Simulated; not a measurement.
All numbers below come from DFT PBE, scalar-relativistic, plane waves, PAW. Settings: cutoff 420 eV, Γ-centred meshes spaced at most about 0.3 Å⁻¹, and about 0.25 Å⁻¹ or finer for metals (2π included), Gaussian smearing. No spin polarisation in the final relaxations.

These are static total energies at zero pressure.

Compare these two cells of SrHg, each relaxed at this level.

A.

```cif
data_structure
_symmetry_space_group_name_H-M 'Fm-3m'
_symmetry_Int_Tables_number 225
_cell_length_a 6.7094
_cell_length_b 6.7094
_cell_length_c 6.7094
_cell_angle_alpha 90.000
_cell_angle_beta 90.000
_cell_angle_gamma 90.000
_cell_volume 302.03
loop_
_atom_site_label
_atom_site_type_symbol
_atom_site_symmetry_multiplicity
_atom_site_Wyckoff_symbol
_atom_site_fract_x
_atom_site_fract_y
_atom_site_fract_z
_atom_site_occupancy
Sr1 Sr 4 a 0.00000 0.00000 0.00000 1
Hg1 Hg 4 b 0.50000 0.00000 0.00000 1
```

B.

```cif
data_structure
_symmetry_space_group_name_H-M 'P-6m2'
_symmetry_Int_Tables_number 187
_cell_length_a 4.3784
_cell_length_b 4.3784
_cell_length_c 4.4433
_cell_angle_alpha 90.000
_cell_angle_beta 90.000
_cell_angle_gamma 120.000
_cell_volume 73.77
loop_
_atom_site_label
_atom_site_type_symbol
_atom_site_symmetry_multiplicity
_atom_site_Wyckoff_symbol
_atom_site_fract_x
_atom_site_fract_y
_atom_site_fract_z
_atom_site_occupancy
Sr1 Sr 1 b 0.00000 0.00000 0.50000 1
Hg1 Hg 1 e 0.66667 0.33333 0.00000 1
```

Question: Which would you expect to be lower, and how large is the difference?

Answer: A is lower, by 16 meV/atom. A has the rock salt type, space group Fm-3m (No. 225), 37.8 Å³/atom and no gap on its mesh; B has the tungsten carbide type, space group P-6m2 (No. 187), 36.9 Å³/atom and no gap. In A, around Sr lie 6 Hg at 3.35 Å; Hg has 6 Sr at 3.35 Å. In B, Sr has 6 Hg at 3.37 Å; around Hg lie 6 Sr at 3.37 Å. Both come from invented guesses. The part of the Crystallography Open Database at hand lists SrHg in space group No. 221, which no cell shown has.

These runs have no spin–orbit coupling, which can matter for Hg. Cells relaxed within their symmetry can be saddle points.

Of two of the runs behind this (PBE cell relaxation; inputs of 2 atoms), the shorter took 66 s of wall time and the longer 3.5 min, on one thread of Intel Xeon at 2.5 GHz (Skylake/Cascade Lake). Launch command: `dft run input.yaml --threads 1 --pin off --max-ram 2560MiB --backend cpu --events-out ev --progress --plain --runs-dir out`. The hosts were shared, and the program was a development build.
